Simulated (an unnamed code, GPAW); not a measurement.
ZnCdS2: PBE in single-zeta orbitals, run from Python

These are simulated results from GPAW 26.7.0, not measurements. The cell was built from a prototype and was relaxed with r2SCAN in plane waves (unnamed code). It may be hypothetical. All runs are without spin polarisation.

Space group P3m1 (No. 156), trigonal; conventional cell a = 3.965 Å, c = 6.575 Å, 22.38 Å³ an atom. Around Zn lie 4 S at 2.33–2.40 Å; around Cd lie 4 S at 2.50–2.53 Å; around S lie 1 Zn at 2.33 Å and 3 Cd at 2.50 Å; around S lie 3 Zn at 2.40 Å and 1 Cd at 2.53 Å.

The basis is minimal: single zeta, one radial function for each shell that the log's basis lists. It describes the filled bands fairly and the empty ones poorly.

run.py reads:

```python
import json
from ase import Atoms
from gpaw import GPAW, PW, FermiDirac

atoms = Atoms(['Zn', 'Cd', 'S', 'S'],
              cell=[[3.96530431, 0.0, 0.0], [-1.98265215, 3.43405426, 0.0], [0.0, 0.0, 6.57509633]],
              scaled_positions=[[0.333333333, 0.666666667, -0.000710483], [0.666666667, 0.333333333, 0.506132856], [0.333333333, 0.666666667, 0.353090332], [0.666666667, 0.333333333, 0.891487295]],
              pbc=True)
calc = GPAW(mode='lcao', basis='sz(dzp)', h=0.2, xc='PBE', kpts={'size': (6, 6, 4), 'gamma': True},
            occupations=FermiDirac(0.02), maxiter=100, legacy_gpaw=True, txt='gpaw.txt')
atoms.calc = calc
res = {'energy': atoms.get_potential_energy(force_consistent=True)}
res['electrons'] = calc.get_number_of_electrons()
res['k'] = calc.get_ibz_k_points().tolist()
res['levels'] = [calc.get_eigenvalues(kpt=i).tolist() for i in range(len(res['k']))]
points = [[0.0, 0.0, 0.0], [0.5, 0.0, 0.0], [0.333333, 0.333333, 0.0], [0.0, 0.0, 0.5], [0.5, 0.0, 0.5], [0.333333, 0.333333, 0.5]]
bands = calc.fixed_density(kpts=points, symmetry='off', txt='bands.txt')
res['points'] = [bands.get_eigenvalues(kpt=i).tolist() for i in range(len(points))]
json.dump(res, open('results.json', 'w'))
print('free energy (eV):', round(res['energy'], 5))
```

Command: `python run.py`.

The log gpaw.txt, trimmed of paths, versions and times, then the last line on the terminal. An iter line gives the energy in eV and the logarithms of the changes of orbitals (plane waves alone) and density (c: converged):

```
___ ___ ___ _ _ _
 |   |   |_  | | | |

 | | | | | . | | | |

 |__ |  _|___|_____|  26.7.0
 |___|_|

Input parameters:
  basis: sz(dzp)
  h: 0.2
  kpts: {gamma: True,
         size: (6, 6, 4)}
  maxiter: 100
  mode: lcao
  occupations: {fixmagmom: False,
                name: fermi-dirac,
                width: 0.02}
  xc: PBE

System changes: positions, numbers, cell, pbc, initial_charges, initial_magmoms

Initialize ...

species:
  Zn:
    name:    Zinc
    Z:       30.0
    valence: 12
    core:    18
    charge:  0.0  # [|e|]
    compensation charges:
      type: gauss
      rc: 0.37  # [Å]
      lmax: 2
    cutoffs:
      filter: 2.14  # [Å]
      core: 2.28  # [Å]
    projectors
    | kind |    occ | energy [eV] | rcut [Å] |

    |------|--------|-------------|----------|

    |   4s |  2.000 |      -5.977 |    1.286 |

    |   4p |  0.000 |      -1.117 |    1.270 |

    |   3d | 10.000 |     -10.142 |    1.180 |

    |    s |        |      21.234 |    1.286 |

    |    p |        |      26.095 |    1.270 |

    |    d |        |      17.070 |    1.180 |

    LCAO basis set for Zn:
      Name: sz(dzp)
      Number of radial functions: 3
      Number of spherical harmonics: 9
        l=0, rc=8.1562 Bohr: 4s-sz confined orbital
        l=1, rc=12.4062 Bohr: 4p-sz confined orbital
        l=2, rc=4.3594 Bohr: 3d-sz confined orbital
      Number of RI-basis functions 0

  Cd:
    name:    Cadmium
    Z:       48.0
    valence: 12
    core:    36
    charge:  0.0  # [|e|]
    compensation charges:
      type: gauss
      rc: 0.38  # [Å]
      lmax: 2
    cutoffs:
      filter: 2.12  # [Å]
      core: 2.62  # [Å]
    projectors
    | kind |    occ | energy [eV] | rcut [Å] |

    |------|--------|-------------|----------|

    |   5s |  2.000 |      -5.655 |    1.191 |

    |   5p |  0.000 |      -1.186 |    1.228 |

    |   4d | 10.000 |     -11.739 |    1.164 |

    |    s |        |      21.556 |    1.191 |

    |    p |        |      26.026 |    1.228 |

    |    d |        |      15.473 |    1.164 |

    LCAO basis set for Cd:
      Name: sz(dzp)
      Number of radial functions: 3
      Number of spherical harmonics: 9
        l=0, rc=8.5781 Bohr: 5s-sz confined orbital
        l=1, rc=12.6406 Bohr: 5p-sz confined orbital
        l=2, rc=4.9062 Bohr: 4d-sz confined orbital
      Number of RI-basis functions 0

  S:
    name:    Sulfur
    Z:       16.0
    valence: 6
    core:    10
    charge:  0.0  # [|e|]
    compensation charges:
      type: gauss
      rc: 0.24  # [Å]
      lmax: 2
    cutoffs:
      filter: 1.77  # [Å]
      core: 1.66  # [Å]
    projectors
    | kind |    occ | energy [eV] | rcut [Å] |

    |------|--------|-------------|----------|

    |   3s |  2.000 |     -17.254 |    0.974 |

    |   3p |  4.000 |      -7.008 |    0.979 |

    |    s |        |       9.957 |    0.974 |

    |    p |        |      20.203 |    0.979 |

    |    d |        |       0.000 |    0.900 |

    LCAO basis set for S:
      Name: sz(dzp)
      Number of radial functions: 2
      Number of spherical harmonics: 4
        l=0, rc=5.5156 Bohr: 3s-sz confined orbital
        l=1, rc=6.9375 Bohr: 3p-sz confined orbital
      Number of RI-basis functions 0

Reference energy: -222749.684784  # eV

Spin-paired calculation

Convergence criteria:
 Maximum [total energy] change in last 3 cyles: 0.0005 eV / valence electron
 Maximum integral of absolute [dens]ity change: 0.0001 electrons / valence electron
 Maximum integral of absolute [eigenst]ate change: 4e-08 eV^2 / valence electron
 Maximum number of scf [iter]ations: 100
 (Square brackets indicate name in SCF output, whereas a 'c' in
 the SCF output indicates the quantity has converged.)

Symmetries present (total): 1

  ( 1  0  0)
  ( 0  1  0)
  ( 0  0  1)

144 k-points: 6 x 6 x 4 Monkhorst-Pack grid + [1/12,1/12,1/8]
76 k-points in the irreducible part of the Brillouin zone
       k-points in crystal coordinates                weights
   0:     0.00000000    0.00000000    0.00000000          1/144
   1:     0.00000000    0.00000000    0.25000000          2/144
   2:     0.00000000    0.00000000    0.50000000          1/144
   3:     0.00000000    0.16666667   -0.25000000          2/144
   4:     0.00000000    0.16666667    0.00000000          2/144
   5:     0.00000000    0.16666667    0.25000000          2/144
   6:     0.00000000    0.16666667    0.50000000          2/144
   7:     0.00000000    0.33333333   -0.25000000          2/144
   8:     0.00000000    0.33333333    0.00000000          2/144
   9:     0.00000000    0.33333333    0.25000000          2/144
          ...
  75:     0.50000000    0.50000000    0.50000000          1/144

Wave functions: LCAO
  Diagonalizer: Serial LAPACK
  Atomic Correction: dense with blas
  Data-type: complex

Occupation numbers: Fermi-Dirac:
  width: 0.0200  # eV

Eigensolver
   LCAO using direct dense diagonalizer

Densities:
  Coarse grid: 16*16*32 grid
  Fine grid: 32*32*64 grid
  Total Charge: 0.000000

Density mixing:
  Method: separate
  Backend: msr1
  Linear mixing parameter: 0.05
  old densities: 10
  Width of damping distribution: 1.1
  Damping of long wavelength oscillations: 20

Hamiltonian:
  XC and Coulomb potentials evaluated on a 32*32*64 grid
  Using the PBE Exchange-Correlation functional
  Interpolation: tri-quintic (5. degree polynomial)
  Poisson solver: FastPoissonSolver using
    Stencil: 8*3+1=25 point O(h^6) finite-difference Laplacian
    FFT axes: [np.int64(0), np.int64(1), np.int64(2)]
    FST axes: []

XC parameters: PBE with 2 nearest neighbor stencil

Total number of cores used: 1

Number of atoms: 4
Number of atomic orbitals: 26
Number of bands in calculation: 26
Number of valence electrons: 36
Bands to converge: occupied
Positions:
   0 Zn     0.000000    2.289370   -0.004671    ( 0.0000,  0.0000,  0.0000)
   1 Cd     1.982652    1.144685    3.327872    ( 0.0000,  0.0000,  0.0000)
   2 S      0.000000    2.289370    2.321603    ( 0.0000,  0.0000,  0.0000)
   3 S      1.982652    1.144685    5.861615    ( 0.0000,  0.0000,  0.0000)

Unit cell:
           periodic     x           y           z      points  spacing
  1. axis:    yes    3.965304    0.000000    0.000000    16     0.2146
  2. axis:    yes   -1.982652    3.434054    0.000000    16     0.2146
  3. axis:    yes    0.000000    0.000000    6.575096    32     0.2055

  Lengths:   3.965304   3.965304   6.575096
  Angles:   90.000000  90.000000 120.000000

Effective grid spacing dv^(1/3) = 0.2219

iter:   1   -10.364743        c
iter:   2   -10.324432        c -1.26
iter:   3   -10.154360        c -1.29
iter:   4   -10.150228        c -2.10
iter:   5   -10.149926c       c -2.72
iter:   6   -10.149911c       c -3.67
iter:   7   -10.149909c       c -4.10c

Converged after 7 iterations.

Energy contributions relative to reference atoms: (reference = -222749.684784)

Kinetic:        +70.255557
Potential:      -60.721448
External:        +0.000000
XC:             -20.134704
Entropy (-ST):   -0.000000
Local:           +0.450686
SIC:             +0.000000
--------------------------
Free energy:    -10.149909
Extrapolated:   -10.149909

Showing only first 2 kpts
 Kpt  Band  Eigenvalues  Occupancy
  0    16      3.82575    2.00000
  0    17      3.82722    2.00000
  0    18      5.13320    0.00000
  0    19      7.30564    0.00000

  1    16      3.72219    2.00000
  1    17      3.72355    2.00000
  1    18      6.02235    0.00000
  1    19      7.33994    0.00000

Fermi level: 4.39878

Gap: 1.306 eV
Transition (v -> c):
  (s=0, k=0, n=17, [0.00, 0.00, 0.00]) -> (s=0, k=0, n=18, [0.00, 0.00, 0.00])
No difference between direct/indirect transitions

free energy (eV): -10.14991
```

The gap in the log is over the mesh alone; results.json adds the listed points. PBE in single-zeta orbitals gives a gap of 1.31 eV. On the same cell, plane-wave PBE (unnamed code, 12×12×4 k points and the special points) gives a gap of 1.39 eV and r2SCAN a gap of 1.88 eV; on shared hosts these took about 19 and 48 core-seconds on the 4-atom cell. Semilocal gaps usually lie below measured ones.

Spin-orbit coupling is left out.
